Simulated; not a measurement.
# Relaxing PbSe₃

Method: DFT PBE, scalar-relativistic, plane waves, PAW. Cutoff 420 eV, Γ-centred k mesh, Gaussian smearing, no spin polarisation in the final step.

PbSe₃ was placed on the BiF3 (D0_3) structure type (Fm-3m, No. 225), with Pb in place of Bi, Se in place of F, at a guessed volume.

```
Pb Se
1.0
     0.00000    3.96617    3.96617
     3.96617    0.00000    3.96617
     3.96617    3.96617    0.00000
Pb Se
1 3
Cartesian
  0.0000 0.0000 0.0000
  3.9662 3.9662 3.9662
  1.9831 1.9831 1.9831
  5.9493 5.9493 5.9493
```

Steps on the 4×4×4 mesh (4 atoms). 5 of 5 steps are shown, and the free energy counts from the last. Trial steps that were taken back and renewals of the plane-wave basis can be among the rows.

```tsv
step	ΔF (meV/atom)	V (Å³/atom)	P (GPa)
1	236.8	31.20	-7.90
2	53.2	26.85	-5.05
3	6.0	22.93	2.41
4	-0.4	23.91	-0.18
5	0.0	23.91	-0.19
```

A final relaxation ran on a 12×12×12 mesh. The relaxed crystal, Fm-3m (No. 225):

```
Pb Se
1.0
     0.00000    3.62332    3.62332
     3.62332    0.00000    3.62332
     3.62332    3.62332    0.00000
Pb Se
1 3
Direct
  0.00000 0.00000 0.00000
  0.50000 0.50000 0.50000
  0.25000 0.25000 0.25000
  0.75000 0.75000 0.75000
```

For PbSe₃, the volume per atom is 23.78 Å³. The density is 7.75 g/cm³, the energy over the elements is 0.23 eV/atom and the gap on the 12×12×12 mesh is 0 eV (a metal).

Formation energies are uncorrected and refer to the elements' standard structures at the same level.

The final run used a 12×12×12 mesh on its 4-atom cell and 0.10 eV smearing. The k mesh leaves about 4 meV/atom of noise in metals. Spin–orbit coupling is left out.

A structure relaxed within its symmetry needn't be a true minimum.

Cost: 3 runs of about 1.1 core-minutes in all, on Arm Neoverse V2 (shared hosts).